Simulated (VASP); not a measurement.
Crystal: ThP.

```xyz
2
Lattice="0.0000 2.9135 2.9135 2.9135 0.0000 2.9135 2.9135 2.9135 0.0000" Properties=species:S:1:pos:R:3 pbc="T T T"
Th    2.9135    2.9135    2.9135
P     0.0000    0.0000    0.0000
```

The cell comes from a database or a generator and needn't be the stable form of this composition.

Base run:

| Item | Value |
| --- | --- |
| Program | VASP 6.6.1 |
| Functional | BLYP |
| Potentials or basis | VASP PAW PBE potentials, release 64 (Th, P) |
| Cutoff | 520 eV |
| k mesh | 8 × 8 × 8 |
| Occupations | gaussian, width 0.05 eV |
| Spin | no spin polarisation |

Its results: band gap on the k mesh none (metal or under the smearing width); pressure 7.7 GPa.

Q: The run is repeated on the same cell with these changes: functional from BLYP to PBE; further incar settings from ALGO = Normal; EDIFF = 1e-06; NBANDS = 16 to ALGO = Fast; EDIFF = 1e-06; NBANDS = 16. What comes out?

A: Band gap on the k mesh none (metal or under the smearing width); pressure 1.9 GPa.

Caveats: spin-orbit coupling is left out, which moves the levels of the heavy elements; the PAW data sets were made with another functional, which shifts forces and pressure a little (some runs).

Wall-clock times with 2 atoms in the input: BLYP single point, 23 s; PBE single point, 41 s. They ran on one MPI rank of AMD EPYC 9R45 (Zen 5). Launch command: `mpirun -np 1 vasp_std > vasp.out`. The times give a sense of scale, and aren't a controlled comparison. The hosts were shared with other jobs, which can slow a run.
